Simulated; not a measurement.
# A N vacancy in β-Si3N4, 41 atoms, charge +2 (first site at 0.700, 0.670, 0.417 in fractions of the cell)

All numbers come from an electronic-structure code (PAW, plane waves, no spin–orbit coupling) at the single k point (¼, ¼, ¼) without its symmetry partners. The atoms were relaxed with PBEsol in a fixed cell; other functionals are single points on those atoms unless said otherwise. The valence top and gap of the host come from its small cell on a dense mesh, with the band extrema sought between the mesh points, lined up by the mean potential, PBEsol gap 4.19 eV, r²SCAN gap 4.98 eV. The charge correction uses an assumed dielectric constant of 8.

Relaxed structure:

```
Si N
1.0
     7.62472    0.00000    0.00000
    -3.81236    6.60320    0.00000
     0.00000    0.00000    8.73130
Si N
18 23
Direct
  0.17220 0.76688 0.08094
  0.15389 0.74822 0.41658
  0.17214 0.76678 0.75202
  0.23714 0.40569 0.08279
  0.23749 0.40489 0.41655
  0.23711 0.40567 0.75029
  0.59053 0.82592 0.08405
  0.53350 0.89348 0.41658
  0.59042 0.82598 0.74894
  0.83748 0.23538 0.24841
  0.83749 0.23556 0.58463
  0.82915 0.23041 0.91642
  0.76457 0.58564 0.24272
  0.76449 0.58605 0.59010
  0.76449 0.59115 0.91634
  0.41090 0.17211 0.24596
  0.41071 0.17205 0.58704
  0.40991 0.17359 0.91644
  0.33034 0.66502 0.08680
  0.32446 0.66222 0.41660
  0.33036 0.66500 0.74631
  0.67078 0.33113 0.25019
  0.67068 0.33144 0.58308
  0.67025 0.33272 0.91624
  0.33297 0.02817 0.08268
  0.36026 0.01621 0.41651
  0.33282 0.02809 0.75028
  0.97577 0.29879 0.08255
  0.97708 0.30483 0.41653
  0.97583 0.29908 0.75048
  0.69335 0.66703 0.08392
  0.69261 0.66659 0.74889
  0.67009 0.97281 0.25106
  0.67007 0.97316 0.58206
  0.66868 0.96792 0.91652
  0.02342 0.70499 0.24939
  0.02346 0.70514 0.58361
  0.02626 0.70060 0.91646
  0.30805 0.32923 0.25222
  0.30776 0.32903 0.58082
  0.30702 0.33181 0.91649
```

Chemical potentials μ are those of reference phases of the elements at zero temperature by the same functional (the usual solids, diamond for C, grey Sn, and the molecules H2, N2, O2, F2, Cl2, Br2 and S8).

```csv
functional,E(defect) − E(host) − Σ nμ + q·E_VBM (eV),monopole (eV),alignment (eV),formation energy at E_F = VBM (eV),moment (μB),"wall time, shared host"
PBEsol,3.87,1.33,-0.47,4.73,1.0,58 s on 7 threads of Neoverse-V2 (relaxation)
```

(1) Estimate the formation energy and moment that r²SCAN gives on these atoms.

r²SCAN one-electron levels near the gap (the ten most localised at most), from the host's valence top, not corrected for the charge's images:

| level (eV) | spin | filling | atoms sharing it | element of the atom with most weight |
| --- | --- | --- | --- | --- |
| 0.85 | down | 0.00 | 7.0 | Si |
| 2.77 | up | 0.00 | 5.1 | Si |
| 3.78 | down | 0.00 | 5.6 | Si |
| 4.91 | up | 0.00 | 19.7 | spread |
| 5.05 | down | 0.00 | 25.2 | spread |
| 5.10 | up | 0.00 | 20.7 | spread |
| 5.20 | down | 0.00 | 22.2 | spread |

All elements are taken at their own reference at once; growth conditions shift these energies, within the limits that competing phases set.

One k point and a cell of this size can leave errors of several tenths of an eV in such numbers.

Answers

(1) 4.79 eV at E_F = VBM (3.87 eV before the monopole term 1.33 eV and the alignment -0.41 eV), moment 1.0 μB.
